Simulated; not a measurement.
Theory: DFT PBE, scalar-relativistic, plane waves, PAW. All cells share a 420 eV cutoff and Γ-centred k meshes spaced at most about 0.3 Å⁻¹ (about 0.25 or finer for metals, 2π included). No spin polarisation.

These are static total energies at zero pressure.

Two forms of MgScC6N6 were relaxed alike.

1.

```cif
data_structure
_symmetry_space_group_name_H-M 'Fm-3m'
_symmetry_Int_Tables_number 225
_cell_length_a 11.2928
_cell_length_b 11.2928
_cell_length_c 11.2928
_cell_angle_alpha 90.000
_cell_angle_beta 90.000
_cell_angle_gamma 90.000
_cell_volume 1440.14
loop_
_atom_site_label
_atom_site_type_symbol
_atom_site_symmetry_multiplicity
_atom_site_Wyckoff_symbol
_atom_site_fract_x
_atom_site_fract_y
_atom_site_fract_z
_atom_site_occupancy
Mg1 Mg 4 b 0.50000 0.00000 0.00000 1
Sc1 Sc 4 a 0.00000 0.00000 0.00000 1
C1 C 24 e 0.20469 0.00000 0.00000 1
N1 N 24 e 0.30820 0.00000 0.00000 1
```

2.

```cif
data_structure
_symmetry_space_group_name_H-M 'Fm-3m'
_symmetry_Int_Tables_number 225
_cell_length_a 11.2824
_cell_length_b 11.2824
_cell_length_c 11.2824
_cell_angle_alpha 90.000
_cell_angle_beta 90.000
_cell_angle_gamma 90.000
_cell_volume 1436.18
loop_
_atom_site_label
_atom_site_type_symbol
_atom_site_symmetry_multiplicity
_atom_site_Wyckoff_symbol
_atom_site_fract_x
_atom_site_fract_y
_atom_site_fract_z
_atom_site_occupancy
Mg1 Mg 4 a 0.00000 0.00000 0.00000 1
Sc1 Sc 4 b 0.50000 0.00000 0.00000 1
C1 C 24 e 0.20194 0.00000 0.00000 1
N1 N 24 e 0.30549 0.00000 0.00000 1
```

Problem. Which arrangement of the elements on these sites is preferred, and by what margin?

Solution. Cell 2 is lower, by 31 meV/atom. The two share one framework of sites and differ in which element sits where. Cell 1 has space group Fm-3m (No. 225), 25.7 Å³/atom and no gap on its mesh; cell 2 has space group Fm-3m (No. 225), 25.6 Å³/atom and no gap. The shortest distance is 1.17 Å (C–N) in cell 1 and 1.17 Å (C–N) in cell 2. Even the lower one lies +0.22 eV/atom against the reference forms of the elements (uncorrected), so neither is stable at this level. In cell 1, around Mg lie 6 N at 2.17 Å; Sc has 6 C at 2.31 Å; C is surrounded by 1 N at 1.17 Å and 1 Sc at 2.31 Å; around N lie 1 C at 1.17 Å and 1 Mg at 2.17 Å. In cell 2, around Mg lie 6 C at 2.28 Å; Sc has 6 N at 2.19 Å; C is surrounded by 1 N at 1.17 Å and 1 Mg at 2.28 Å; N has 1 C at 1.17 Å and 1 Sc at 2.19 Å. Both come from invented guesses.

A magnetic state wasn't ruled out in cells without spin, among them Fm-3m at 25.7 Å³/atom, Fm-3m at 25.6 Å³/atom. Cells relaxed within their symmetry can be saddle points.
